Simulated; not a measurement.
Structure search for TiGa₆

Level of theory: DFT PBE, scalar-relativistic, plane waves, PAW. Settings: cutoff 420 eV, Γ-centred meshes spaced at most about 0.3 Å⁻¹, and about 0.25 Å⁻¹ or finer for metals (2π included), Gaussian smearing. Cells run with spin keep no moment; the others have no spin polarisation.

Formation energies are uncorrected and refer to the elements' standard structures at the same level.

These are static total energies at zero pressure. The comparison covers the computed candidates alone.

Invented guesses were relaxed alike, and ends that match in structure were merged. ΔE counts from the first row. Coordination counts all near atoms (those within 1.25 times the shortest distance at each site; a slash parts the counts of unlike sites).

```
#        reached from  type and space group  atoms  Å³/atom       coordination  ΔE (meV/atom)  gap on mesh (eV)
1         random cell      P4/mmm (No. 123)      7     17.7       Ti 12, Ga 10              0              0.00
2  Zn6Mo type (Fm-3m)       Fm-3m (No. 225)      7     17.8       Ti 12, Ga 10             30              0.00
3         random cell      P4/mmm (No. 123)      7     17.5  Ti 12, Ga 8/10/12             40              0.00
4         random cell        P6/m (No. 175)      7     17.4        Ti 14, Ga 9             85              0.00
5         random cell        R-3m (No. 166)      7     17.7        Ti 12, Ga 9            134              0.00
```

The lowest: Space group P4/mmm (No. 123), tetragonal, a = 5.602 Å, c = 3.940 Å. Ti has 12 Ga at 2.80–2.84 Å; Ga on a site of symmetry m2m has 8 Ga at 2.72–2.89 Å and 2 Ti at 2.84 Å; Ga on a site of symmetry mmm is surrounded by 8 Ga at 2.79 Å and 2 Ti at 2.80 Å. Its energy over the elements is −0.20 eV/atom. It lies below the elements, which doesn't yet make it stable against other compounds or structures. An observed structure of this formula, if there is one, may be missing.

```cif
data_structure
_symmetry_space_group_name_H-M 'P4/mmm'
_symmetry_Int_Tables_number 123
_cell_length_a 5.6015
_cell_length_b 5.6015
_cell_length_c 3.9404
_cell_angle_alpha 90.000
_cell_angle_beta 90.000
_cell_angle_gamma 90.000
_cell_volume 123.64
loop_
_atom_site_label
_atom_site_type_symbol
_atom_site_symmetry_multiplicity
_atom_site_Wyckoff_symbol
_atom_site_fract_x
_atom_site_fract_y
_atom_site_fract_z
_atom_site_occupancy
Ti1 Ti 1 b 0.00000 0.00000 0.50000 1
Ga1 Ga 4 j 0.74242 0.74242 0.00000 1
Ga2 Ga 2 e 0.00000 0.50000 0.50000 1
```

The second: Space group Fm-3m (No. 225), cubic, a = 7.928 Å. Around Ti lie 12 Ga at 2.80 Å; Ga is surrounded by 2 Ti at 2.80 Å and 8 Ga at 2.80 Å. Counting all near atoms, the first and the second both have Ti 12, Ga 10. Cells relaxed within their symmetry can be saddle points. Some candidate types were left out of the draw beforehand, so a known form may be missing.
